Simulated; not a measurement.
Level of theory: DFT PBE, scalar-relativistic, plane waves, PAW. Settings: cutoff 420 eV, Γ-centred meshes spaced at most about 0.3 Å⁻¹, and about 0.25 Å⁻¹ or finer for metals (2π included), Gaussian smearing. Spin is collinear in cells that carry moments; the others ran without spin or lost their moments.

Temperature and zero-point effects are left out.

Compare these two cells of ZrCl5, each relaxed at this level.

A. (parallel moments up to 0.8 μB)

```yaml
crystal:
  lattice:
    - [8.16695, 0.00000, 0.00000]
    - [-4.08347, 7.07278, 0.00000]
    - [0.00000, 0.00000, 5.13970]
  atoms:
    - { symbol: Zr, position: [0.00000, 0.00000, 0.00000] }
    - { symbol: Cl, position: [0.83476, 0.16523, 0.00000] }
    - { symbol: Cl, position: [0.83476, 0.66953, 0.00000] }
    - { symbol: Cl, position: [0.33047, 0.16523, 0.00000] }
    - { symbol: Cl, position: [0.00000, 0.00000, 0.50000] }
    - { symbol: Cl, position: [0.66667, 0.33333, 0.50000] }
```

B. (no moments)

```yaml
crystal:
  lattice:
    - [8.29245, 0.00000, 0.00000]
    - [-4.14623, 7.18147, 0.00000]
    - [0.00000, 0.00000, 3.16193]
  atoms:
    - { symbol: Zr, position: [0.00000, 0.00000, 0.00000] }
    - { symbol: Cl, position: [0.23207, 0.00000, 0.50000] }
    - { symbol: Cl, position: [0.76793, 0.76793, 0.50000] }
    - { symbol: Cl, position: [0.00000, 0.23207, 0.50000] }
    - { symbol: Cl, position: [0.33333, 0.66667, 0.00000] }
    - { symbol: Cl, position: [0.66667, 0.33333, 0.00000] }
```

Question: Which form is favoured at zero pressure, and by what margin per atom?

Answer: A is lower, by 195 meV/atom. A has space group P-6m2 (No. 187), 49.5 Å³/atom and a gap of 0.14 eV on its mesh; B has space group P-62m (No. 189), 31.4 Å³/atom and no gap. Counting Cl atoms around Zr (those within 1.25 times the shortest such distance or 1.15 times the sum of covalent radii, 1.27 where that leaves under three; a plus sign parts nearer from farther groups), A has Zr 3+2 and B has Zr 6. Their magnetic states differ too, which can make part of the margin. Both come from invented guesses.

Weakly bound directions are ill-defined at this level, which has no dispersion term (P-6m2, P-62m), and this can change margins and order among such cells. Kohn–Sham gaps at this level usually fall short of measured ones. Another magnetic order may lie lower. Cells relaxed within their symmetry can be saddle points.
